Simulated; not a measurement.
**Pd2Pb2SO3: settings compared**

Input:

```yaml
crystal:
  lattice:
    - [-0.031679, 0.061734, 4.569775]
    - [4.755353, -2.80888, 2.216547]
    - [4.819913, 2.865818, -2.280857]
  atoms:
    - { symbol: Pb, position: [0.004243, 0.759707, 0.240675] }
    - { symbol: Pb, position: [0.967138, 0.251239, 0.736081] }
    - { symbol: Pd, position: [0.518346, 0.984252, 0.514138] }
    - { symbol: Pd, position: [0.484748, 0.493758, 0.983135] }
    - { symbol: S, position: [0.998756, 0.364749, 0.359803] }
    - { symbol: O, position: [0.491994, 0.150115, 0.141646] }
    - { symbol: O, position: [0.011566, 0.64355, 0.658171] }
    - { symbol: O, position: [0.530541, 0.83963, 0.879791] }
kpoints:
  mp_grid: { grid: [5, 4, 4], shift: [0.0, 0.0, 0.0] }
magnetization:
  spin_polarized: true
scf:
  occupations: { method: tetrahedron }
hamiltonian:
  pseudopotentials: { kind: paw }
  xc: pbe
total_charge: 2
basis:
  ecutwfc: 420
output:
  forces: true
  stress: true
  eigenvalues: true
  write_density: true
  write_potential: true
  elf: true
  volumetric_format: npy
```

The command:

```bash
dft run input.yaml --threads 1 --pin off --max-ram 2560MiB --backend cpu --events-out ev --progress --plain --runs-dir out
```

Origin of the cell: a cell with a point defect, so it need not be a known compound.

Output of this run (shortened):

```
Warning: output.forces, output.stress, relax.cell or npt_langevin: where a Kohn–Sham band that disperses or a degenerate level is filled in part under the method tetrahedron, the forces or th […]
band count auto-derived: 53 (N_el = 86.0; filled up to band 43; 52 by the electrons, moments and atoms)
Pseudopotentials: kind: paw
Pseudopotential: Pb, paw, valence charge 14, recommended cutoff 420 eV (normal), Pb.paw
Pseudopotential: Pd, paw, valence charge 18, recommended cutoff 420 eV (normal), Pd.paw
Pseudopotential: S, paw, valence charge 6, recommended cutoff 420 eV (normal), S.paw
Pseudopotential: O, paw, valence charge 6, recommended cutoff 420 eV (normal), O.paw
Functional definition: PBE
  exchange = pbe_x(kappa = kappa, mu = beta*pi^2/3)
  correlation = pbe_c(beta = beta)
Crystal: 8 atoms, lattice volume = 125.472 Å³
Basis set: ecut = 420 eV, 2441 PW (Γ), exchange–correlation on 64×80×90 points (8 copies of the dense FFT grid, shifted against one another)
[… 12 lines left out …]
Initial density: superposition of atomic densities (chi_scale 0.1, normalization cell, long waves kept (reshape's long-wave potential 0.07 eV rms))
Functional: x = pbe(κ = 0.804, μ = 0.219515), c = pbe(β = 0.066725)
SCF iter   1: F=—  HF=-40383.286787 eV  Δρ=4.26e-2  dr2=5.45e0  dr2_m=0.00e0  M=0.000 μB ∫|m|=0.000 μB  defer=24
SCF iter   2: F=—  HF=-40382.376155 eV  Δρ=2.87e-2  dr2=2.66e0  dr2_m=0.00e0  M=0.000 μB ∫|m|=0.000 μB  defer=107
SCF iter   3: F=—  HF=-40378.030517 eV  Δρ=5.08e-2  dr2=1.56e0  dr2_m=2.58e0  M=4.789 μB ∫|m|=4.796 μB  defer=107
SCF iter   4: F=—  HF=-40381.061078 eV  Δρ=3.72e-2  dr2=7.02e-1  dr2_m=1.40e0  M=0.965 μB ∫|m|=1.179 μB  defer=195
SCF iter   5: F=—  HF=-40381.525940 eV  Δρ=2.60e-2  dr2=5.94e-1  dr2_m=5.69e-1  M=0.297 μB ∫|m|=0.532 μB  defer=226
[… 7 lines left out …]
SCF iter  13: F=—  HF=-40381.707273 eV  Δρ=3.98e-5  dr2=1.26e-5  dr2_m=0.00e0  M=0.000 μB ∫|m|=0.000 μB  defer=113
SCF iter  14: F=—  HF=-40381.707271 eV  Δρ=2.27e-5  dr2=3.80e-6  dr2_m=0.00e0  M=0.000 μB ∫|m|=0.000 μB  defer=113
SCF iter  15: F=—  HF=-40381.707275 eV  Δρ=3.15e-5  dr2=6.72e-6  dr2_m=0.00e0  M=0.000 μB ∫|m|=0.000 μB  defer=113
SCF iter  16: F=—  HF=-40381.707273 eV  Δρ=4.32e-6  dr2=1.39e-7  dr2_m=0.00e0  M=0.000 μB ∫|m|=0.000 μB  defer=113
SCF iter  17: F=-40381.707273 eV  HF=-40381.707273 eV  Δρ=2.42e-6  dr2=3.58e-8  dr2_m=0.00e0  M=0.000 μB ∫|m|=0.000 μB
SCF 1 converged in 17 iterations: F = -40381.707273 eV  dr2 = 3.58e-8
this state was not tested for a lower state beside it, because cold or Methfessel-Paxton smearing, or corrected tetrahedra, fill the levels in a way that the test cannot read (fill_not_monotonic; see scf.lower_state_search)
SCF converged after 17 iterations
Magnetization: 0.0000 μB (43.0000 up, 43.0000 down)
Absolute magnetization: 0.0000 μB (∫|ρ↑−ρ↓|)
Spin contamination: 0.0000 ħ² per cell (⟨S²⟩ above its minimum at these occupations)
Per-site moments (μB) at R_I (Å): [(0.0, 0.905817), (0.0, 0.935678), (0.0, 0.847032), (0.0, 0.803892), (0.0, 0.917014), (0.0, 0.821094), (0.0, 0.803892), (0.0, 0.863231)]
Free energy (F): -40381.707273 eV
Harris-Foulkes:  -40381.707273 eV  (|F-HF|=1.95e-8)
Internal energy: -40381.707175 eV  (E = F + TS)
E sigma→0 (E₀):  -40381.707273 eV
Entropy (-TS):   -0.000097 eV (-0.012 meV/atom)
Fermi energy:    11.248777 eV
--- Per-component energies (eV) ---
  E_band       = -551.219160
  E_kinetic    = 2206.040623
  E_local      = -8083.466922  (includes V_loc(G=0)·N_el)
  E_nonlocal   = 1302.519144
  E_hartree    = 3246.198630
  E_xc         = -1076.090417
  E_vxc        = -1030.829451  (∫ρ·V_xc dr)
  E_paw        = -29383.819158  (= ΣΔE_a)
  E_vpaw       = -1437.884305  (= ΣTr[D̂ρ^β])
  E_aug_tail   = 0.007492  (compensation charges beyond the density's cutoff)
  E_ewald      = -8593.096567
  E_smearing   = -0.000097  (= −TS)
[… 6 lines left out …]
  atom   4  Pd     1.460268     0.069026     0.906333
  atom   5  S     -6.069916     0.467504     0.057071
  atom   6  O     -0.135467     0.474342    -0.554103
  atom   7  O     -0.136920    -0.709925    -0.575968
  atom   8  O     -1.717438    -1.483261    -0.664404
  max |Σ_I F_I| component: 8.40e-5 eV/Å
--- Stress (GPa, compression-positive) ---
       15.102824      -0.113184       1.402766
       -0.113184      15.737052      -6.204581
        1.402765      -6.204582      12.552932
  P = ⅓ Tr σ = 14.4643 GPa (144.643 kbar)
```

The same input was run again with these changes:

1. `scf.eigensolver.kind` default → davidson
2. `hamiltonian.dispersion` default → d4; `accuracy` default → high
3. `scf.occupations.method` tetrahedron → methfessel_paxton; `scf.occupations.width` default → 0.15; `hamiltonian.hubbard` default → { sites: [{ species: Pd, l: d, u_eff: 6.0 }], double_counting: fll }
4. `accuracy` default → high

```json
{"run": "base", "end": "converged", "SCF iterations": "17", "P (GPa)": "–", "max force component (eV/Å)": "6.070", "gap on mesh (eV)": "none", "moment (μB)": "0.00", "ΔE(σ→0) (meV/atom)": "0"}
{"run": "1", "end": "converged", "SCF iterations": "17", "P (GPa)": "–", "max force component (eV/Å)": "6.070", "gap on mesh (eV)": "none", "moment (μB)": "0.00", "ΔE(σ→0) (meV/atom)": "0.00"}
{"run": "2", "end": "converged", "SCF iterations": "22", "P (GPa)": "–", "max force component (eV/Å)": "6.082", "gap on mesh (eV)": "none", "moment (μB)": "0.00", "ΔE(σ→0) (meV/atom)": "–"}
{"run": "3", "end": "converged", "SCF iterations": "18", "P (GPa)": "–", "max force component (eV/Å)": "5.583", "gap on mesh (eV)": "none", "moment (μB)": "0.00", "ΔE(σ→0) (meV/atom)": "–"}
{"run": "4", "end": "converged", "SCF iterations": "22", "P (GPa)": "–", "max force component (eV/Å)": "6.070", "gap on mesh (eV)": "none", "moment (μB)": "0.00", "ΔE(σ→0) (meV/atom)": "0.00"}
```

Energies are compared only where functional, datasets, charge and starting cell are the same.

Caveats of the base run: charged cell with a uniform background, whose pressure depends on convention; forces and stress under tetrahedra may miss the slope of the energy; no spin-orbit coupling, though heavy elements are present; spin is on but no moment was typed; the given cell is far from equilibrium, with atoms too close or a volume far off; the k mesh is coarse if the cell is a metal.

The base run ran for 26 s on 1 thread of AMD EPYC 9R45 96-Core Processor (Zen 5), with other jobs on the host, peak memory 0.68 GiB, from the program's own first density.
